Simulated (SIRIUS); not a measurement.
# AgAu (P4/mmm) in SIRIUS: further runs

The runs below take AgAu through single point, with PBEsol, RPBE, revPBE, BLYP.

Everything below comes from runs of SIRIUS 7.12.0. Logs are shortened: lines on timing, memory, paths and dates and some standing lists are left out, and cuts for length are marked. The log counts tension as positive stress, the text compression.

### 1 The crystal as given

Symmetry: P4/mmm, No. 123, tetragonal system. The conventional cell has a = 3.057 Å, b = 3.057 Å, c = 4.295 Å, α = 90.00°, β = 90.00°, γ = 90.00°. Ag (site symmetry 4/mmm) has 8 Au at 3.05 Å and 4 Ag at 3.06 Å as nearest neighbours. Au (site symmetry 4/mmm) has 8 Ag at 3.05 Å and 4 Au at 3.06 Å as nearest neighbours.

The cell was built by a generator and needn't be a form met in nature.

### 2 Single point, PBEsol

sirius.json

```json
{
  "control": {
    "processing_unit": "cpu",
    "verbosity": 2,
    "num_bands_to_print": 28,
    "print_forces": true,
    "print_stress": true
  },
  "parameters": {
    "electronic_structure_method": "pseudopotential",
    "xc_functionals": ["XC_GGA_X_PBE_SOL", "XC_GGA_C_PBE_SOL"],
    "gk_cutoff": 9.1,
    "pw_cutoff": 18.2,
    "ngridk": [5, 5, 3],
    "shiftk": [0, 0, 0],
    "smearing": "fermi_dirac",
    "smearing_width": 0.0018374661,
    "num_bands": 28,
    "num_mag_dims": 0,
    "num_dft_iter": 100,
    "energy_tol": 1e-08,
    "density_tol": 1e-06
  },
  "iterative_solver": {
    "type": "davidson",
    "min_tolerance": 1e-10
  },
  "mixer": {
    "type": "anderson",
    "beta": 0.7,
    "max_history": 8
  },
  "settings": {
    "tol_ne": 1e-10,
    "pseudo_grid_cutoff": 6.5
  },
  "unit_cell": {
    "lattice_vectors": [
      [5.777611463621, 0.0, 0.0],
      [0.0, 5.777611463621, 0.0],
      [0.0, 0.0, 8.116927357228]
    ],
    "atom_coordinate_units": "lattice",
    "atom_types": ["Ag", "Au"],
    "atom_files": {
      "Ag": "Ag.json",
      "Au": "Au.json"
    },
    "atoms": {
      "Ag": [
        [0.0, 0.0, 0.0]
      ],
      "Au": [
        [0.5, 0.5, 0.5]
      ]
    }
  }
}
```

Potentials or basis: PseudoDojo 0.4.1 PBE standard (scalar relativistic).

Command:

```sh
upf_to_json Ag.upf
upf_to_json Au.upf
OMP_NUM_THREADS=1 sirius.scf --input=sirius.json --output=out.json --task=0
```

The log of the run:

```text
[info] SIRIUS version : 7.12.0
[info] number of MPI ranks           : 1
[info] MPI grid                      : 1 1
[info] maximum number of OMP threads : 1
[fft] FFT context for density and potential
[fft] =====================================
[fft]   comm size                             : 1
[fft]   plane wave cutoff                     : 18.2
[fft]   grid size                             : 36 36 50   total : 64800
[fft]   grid limits                           : -17 18   -17 18   -24 25
[fft]   number of G-vectors within the cutoff : 13790
[fft]   local number of G-vectors             : 13790
[fft]   number of G-shells                    : 2057
[fft] FFT context for coarse grid
[fft] =====================================
[fft]   comm size                             : 1
[fft]   plane wave cutoff                     : 18.2
[fft]   grid size                             : 36 36 50   total : 64800
[fft]   grid limits                           : -17 18   -17 18   -24 25
[fft]   number of G-vectors within the cutoff : 13790
[fft]   local number of G-vectors             : 13790
[fft]   number of G-shells                    : 2057
[unit cell] lattice vectors
[unit cell]   a1 :       5.7776114636      0.0000000000      0.0000000000
[unit cell]   a2 :       0.0000000000      5.7776114636      0.0000000000
[unit cell]   a3 :       0.0000000000      0.0000000000      8.1169273572
[unit cell] reciprocal lattice vectors
[unit cell]   b1 :       1.0875056841      0.0000000000      0.0000000000
[unit cell]   b2 :       0.0000000000      1.0875056841      0.0000000000
[unit cell]   b3 :       0.0000000000      0.0000000000      0.7740842108
[unit cell] unit cell volume :       270.94948185 [a.u.^3]
[unit cell] 1/sqrt(omega)    :         0.06075134
[unit cell] MT volume        :         0.00000000 ( 0.00%)
[unit cell] IT volume        :       270.94948185 (100.00%)
[unit cell] number of atom types : 2
[unit cell] type id : 0 symbol : Ag mt_radius :  15.370000 num_atoms : 1
[unit cell] type id : 1 symbol : Au mt_radius :  13.550000 num_atoms : 1
[unit cell] total number of atoms : 2
[unit cell] number of symmetry classes : 2
[unit cell] number of PAW atoms : 0
[unit cell] atom id  type id  class id             position                      vector_field
[unit cell] ------------------------------------------------------------------------------------------
[unit cell]      0        0        0      0.00000   0.00000   0.00000      0.00000   0.00000   0.00000
[unit cell]      1        1        1      0.50000   0.50000   0.50000      0.00000   0.00000   0.00000
[unit cell] atom id         position (Cartesian, a.u.)
[unit cell] ---------------------------------------------
[unit cell]      0       0.000000    0.000000    0.000000
[unit cell]      1       2.888806    2.888806    4.058464
[unit cell] class id : 0 atom id : 0
[unit cell] class id : 1 atom id : 1
[unit cell] minimum bond length:     5.758604
[... 274 lines left out ...]
[diagonalize] iterative solver tolerance (occupied, empty): 1.14332e-06 1.14332e-06
[diagonalize] average number of iterations: 1.41667
[find] Total energy                   :    -302.83830673 (Ha),    -605.67661347 (Ry)
[find] Free energy (E-TS)             :    -302.83858188 (Ha),    -605.67716375 (Ry)
[find] band gap (eV)                  :       0.00000000
[find] Efermi                         :       0.53371476
[find] iteration : 10, RMS (target) : 2.4439e-06 (1.0000e-06) , energy difference (target) : -3.3218e-09 (1.0000e-08)
[find] bands are converged : true
[find] iterative solver converged : false
[find] +------------------------------+
[find] | SCF iteration  11 out of 100|
[find] +------------------------------+
[diagonalize] iterative solver tolerance (occupied, empty): 2.44392e-07 2.44392e-07
[diagonalize] average number of iterations: 1.66667
[diagonalize] Lowest band energies
[diagonalize] ik:    0   -3.303999   -2.806790   -1.517876   -1.515403   -1.515403   -1.464439   -1.464165   -1.464165    0.275251    0.351094    0.356288    0.404131    0.404131    0.406503    0.434646    0.440746    0.474075    0.477021    0.477021    0.613334    0.748181    0.906107    0.906107    1.108003    1.110249    1.151208    1.212022    1.212022
[diagonalize] ik:    1   -3.303979   -2.806760   -1.517800   -1.516122   -1.515347   -1.464721   -1.464414   -1.464128    0.302348    0.361386    0.371798    0.398018    0.410548    0.413868    0.428788    0.442494    0.444385    0.460679    0.471124    0.677081    0.728158    0.801711    0.952669    1.073665    1.089011    1.136132    1.187998    1.262916
[diagonalize] ik:    2   -3.303947   -2.806710   -1.517676   -1.517280   -1.515255   -1.465617   -1.464373   -1.464067    0.359453    0.379699    0.391171    0.399706    0.405049    0.410919    0.420256    0.425647    0.441075    0.456839    0.486868    0.596827    0.799711    0.805332    0.913315    0.952912    1.069251    1.121854    1.170703    1.226863
[diagonalize] ik:    3   -3.303960   -2.806729   -1.517729   -1.516066   -1.516065   -1.464689   -1.464664   -1.464382    0.327038    0.373399    0.381911    0.386410    0.410669    0.422424    0.426196    0.428423    0.445501    0.451948    0.476157    0.719788    0.736427    0.797590    0.848767    1.091320    1.092143    1.124732    1.130178    1.195155
[diagonalize] ik:    4   -3.303928   -2.806679   -1.517615   -1.517224   -1.515975   -1.465562   -1.464605   -1.464329    0.365529    0.376234    0.379894    0.384085    0.403248    0.415193    0.444092    0.445139    0.450964    0.467619    0.491108    0.620290    0.802350    0.821518    0.906050    0.933165    0.957092    1.024211    1.195588    1.198159
[diagonalize] ...
[diagonalize] ik:    7   -3.303979   -2.806759   -1.517795   -1.516126   -1.515342   -1.464715   -1.464440   -1.464133    0.328984    0.367287    0.385440    0.401764    0.412563    0.412982    0.418491    0.427862    0.443256    0.455566    0.472001    0.530003    0.809373    0.932819    0.983306    1.008530    1.109965    1.133709    1.152312    1.242252
[diagonalize] ik:    8   -3.303947   -2.806709   -1.517708   -1.517303   -1.515254   -1.465587   -1.464357   -1.464067    0.343248    0.359486    0.398823    0.405968    0.408709    0.411587    0.438230    0.454358    0.460703    0.470271    0.479943    0.590139    0.648809    0.761005    1.033302    1.094606    1.094982    1.104078    1.144932    1.173389
[diagonalize] ik:    9   -3.303959   -2.806729   -1.517736   -1.516077   -1.516056   -1.464675   -1.464674   -1.464395    0.351437    0.386843    0.389354    0.391137    0.395308    0.409448    0.426904    0.427937    0.445460    0.454229    0.474603    0.564106    0.829303    0.853742    0.939691    0.973940    1.007016    1.172484    1.237979    1.266983
[diagonalize] ik:   10   -3.303928   -2.806679   -1.517641   -1.517235   -1.515970   -1.465548   -1.464610   -1.464321    0.361007    0.370996    0.392826    0.398305    0.409425    0.421660    0.423771    0.428903    0.457101    0.471600    0.523945    0.633820    0.664860    0.777705    0.922268    1.010636    1.038856    1.056097    1.127689    1.157130
[diagonalize] ik:   11   -3.303896   -2.806629   -1.517534   -1.517129   -1.517121   -1.465485   -1.465485   -1.464263    0.367936    0.374616    0.376721    0.383286    0.414563    0.421300    0.439357    0.453476    0.456870    0.480696    0.594123    0.697692    0.716462    0.777819    0.816283    0.849351    0.907207    0.960075    1.162999    1.250279
[find] Charges and magnetic moments
[find] --------------------------------------------------------------------------------
[find] total charge          : 38.000000
[find] Energy
[find] --------------------------------------------------------------------------------
[find] valence_eval_sum               :     -20.89214053
[find] <rho|V^{XC}>                   :     -37.87140556
[find] <rho|E^{XC}>                   :     -48.72993275
[find] <mag|B^{XC}>                   :       0.00000000
[find] <rho|V^{H}>                    :     136.14625395
[find] one-electron contribution      :    -119.16698892 (Ha),    -238.33397784 (Ry)
[find] hartree contribution           :      68.07312698
[find] xc contribution                :     -48.72993275
[find] ewald contribution             :    -203.01451501
[find] PAW contribution               :       0.00000000
[find] smearing (-TS)                 :      -0.00027514
[find] SCF correction                 :       0.00000296
[find] Total energy                   :    -302.83830673 (Ha),    -605.67661347 (Ry)
[find] Free energy (E-TS)             :    -302.83858188 (Ha),    -605.67716375 (Ry)
[find] band gap (eV)                  :       0.00000000
[find] Efermi                         :       0.53371481
[find] iteration : 11, RMS (target) : 4.1536e-07 (1.0000e-06) , energy difference (target) : 1.1653e-09 (1.0000e-08)
[find] bands are converged : true
[find] iterative solver converged : false
[find] converged after 12 SCF iterations!
[find] Charges and magnetic moments
[find] --------------------------------------------------------------------------------
[find] total charge          : 38.000000
[find] Energy
[find] --------------------------------------------------------------------------------
[find] valence_eval_sum               :     -20.89214053
[find] <rho|V^{XC}>                   :     -37.87140556
[find] <rho|E^{XC}>                   :     -48.72993275
[find] <mag|B^{XC}>                   :       0.00000000
[find] <rho|V^{H}>                    :     136.14625395
[find] one-electron contribution      :    -119.16698892 (Ha),    -238.33397784 (Ry)
[find] hartree contribution           :      68.07312698
[find] xc contribution                :     -48.72993275
[find] ewald contribution             :    -203.01451501
[find] PAW contribution               :       0.00000000
[find] smearing (-TS)                 :      -0.00027514
[find] SCF correction                 :       0.00000296
[find] Total energy                   :    -302.83830673 (Ha),    -605.67661347 (Ry)
[find] Free energy (E-TS)             :    -302.83858188 (Ha),    -605.67716375 (Ry)
[find] band gap (eV)                  :       0.00000000
[find] Efermi                         :       0.53371481
[ground_state] === stress tensor components [kbar] ===
[ground_state] === stress_kin ===
[ground_state] -68942.130619    0.000000   -0.000000
[ground_state]     0.000000-68942.130619    0.000000
[ground_state]    -0.000000    0.000000-68894.578127
[ground_state] === stress_har ===
[ground_state] -24633.520241    0.000000    0.000000
[ground_state]     0.000000-24633.520241    0.000000
[ground_state]     0.000000    0.000000-24650.070014
[ground_state] === stress_ewald ===
[ground_state] 73502.100843    0.000000    0.000000
[ground_state]     0.00000073502.100843    0.000000
[ground_state]     0.000000    0.00000073438.827811
[ground_state] === stress_vloc ===
[ground_state] 14196.976988    0.000000    0.000000
[ground_state]     0.00000014196.976988   -0.000000
[ground_state]     0.000000   -0.00000014238.508955
[ground_state] === stress_xc ===
[ground_state] -11614.760066    0.000000   -0.000000
[ground_state]     0.000000-11614.760066   -0.000000
[ground_state]    -0.000000   -0.000000-11614.564193
[ground_state] === stress_core ===
[ground_state] 24595.707309    0.000000    0.000000
[ground_state]     0.00000024595.707309    0.000000
[ground_state]     0.000000    0.00000024594.702913
[ground_state] === stress_nonloc ===
[ground_state] -6946.452789    0.000000   -0.000000
[ground_state]     0.000000-6946.452789    0.000000
[ground_state]    -0.000000    0.000000-6957.485634
[ground_state] === stress_us_nl ===
[ground_state] -6946.452789    0.000000   -0.000000
[ground_state]     0.000000-6946.452789    0.000000
[ground_state]    -0.000000    0.000000-6957.485634
[ground_state] === stress_total ===
[ground_state]   157.921425    0.000000   -0.000000
[ground_state]     0.000000  157.921425    0.000000
[ground_state]    -0.000000    0.000000  155.341711
[ground_state] ==== total Forces in Ha/bohr =====
[ground_state] atom:    0, force:       0.0000000      0.0000000      0.0000000
[... 14 lines left out ...]
[ground_state] atom:    0, force:       0.0000000      0.0000000      0.0000000
[ground_state] atom:    1, force:       0.0000000      0.0000000      0.0000000
[~DFT_ground_state] local op. applied: 8504
[~DFT_ground_state] evp. work count: 1243.72
[~DFT_ground_state] number of iterative solver steps: 255
```

It took 40 s on 1 thread of AMD EPYC, shared host; peak memory 0.21 GiB.

Results:

```
Free energy            : -8240.6576 eV
Pressure               : -15.7 GPa
Band gap on the k mesh : none (metal or under the smearing width)
```

Caveat: the k mesh is coarse (spacing up to 0.49 Å⁻¹), so the values aren't converged; the potentials were made for another functional, which shifts forces and pressure. Spin-orbit coupling is left out, which matters for the levels of Au.

(Continued in part 2 of 3.)
